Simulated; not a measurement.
Computed with DFT PBE, scalar-relativistic, plane waves, PAW. All cells share a 420 eV cutoff and Γ-centred k meshes spaced at most about 0.3 Å⁻¹ (about 0.25 or finer for metals, 2π included). No spin polarisation.

These are static total energies at zero pressure.

Question: Which of these relaxed structures of LiAl2O3 is the lowest in energy?
A.

```cif
data_structure
_symmetry_space_group_name_H-M 'R32:H'
_symmetry_Int_Tables_number 155
_cell_length_a 4.8727
_cell_length_b 4.8727
_cell_length_c 7.8740
_cell_angle_alpha 90.000
_cell_angle_beta 90.000
_cell_angle_gamma 120.000
_cell_volume 161.91
loop_
_atom_site_label
_atom_site_type_symbol
_atom_site_symmetry_multiplicity
_atom_site_Wyckoff_symbol
_atom_site_fract_x
_atom_site_fract_y
_atom_site_fract_z
_atom_site_occupancy
Li1 Li 3 a 0.00000 0.00000 0.00000 1
Al1 Al 6 c 0.33333 0.66667 0.99132 1
O1 O 9 e 0.01507 0.66667 0.16667 1
```

B.

```cif
data_structure
_symmetry_space_group_name_H-M 'P-3m1'
_symmetry_Int_Tables_number 164
_cell_length_a 2.8974
_cell_length_b 2.8974
_cell_length_c 12.0393
_cell_angle_alpha 90.000
_cell_angle_beta 90.000
_cell_angle_gamma 120.000
_cell_volume 87.53
loop_
_atom_site_label
_atom_site_type_symbol
_atom_site_symmetry_multiplicity
_atom_site_Wyckoff_symbol
_atom_site_fract_x
_atom_site_fract_y
_atom_site_fract_z
_atom_site_occupancy
Li1 Li 1 b 0.00000 0.00000 0.50000 1
Al1 Al 2 d 0.66667 0.33333 0.11424 1
O1 O 1 a 0.00000 0.00000 0.00000 1
O2 O 2 d 0.33333 0.66667 0.17070 1
```

Answer: B. The other, A, lies 0.39 eV/atom higher. Forms: B P-3m1; A R32. Counting O atoms around Al and Li (those within 1.25 times the shortest such distance or 1.15 times the sum of covalent radii; a plus sign parts nearer from farther groups; the shortest distance is added where it is long for a bond): B has Li 6+6 from 4.3 Å, Al 3+3; A has Li 6, Al 6. Both come from invented guesses.

No dispersion correction is applied, so the spacing and binding between layers, chains or molecules are poorly described (P-3m1), and this can change margins and order among such cells. In P-3m1, R32 an odd number of electrons in the primitive cell allows no gap without spin; a larger cell or a magnetic state could open one. Cells relaxed within their symmetry can be saddle points. Some structure types and database cells were kept out of the candidates from the start, so a known form may be missing.
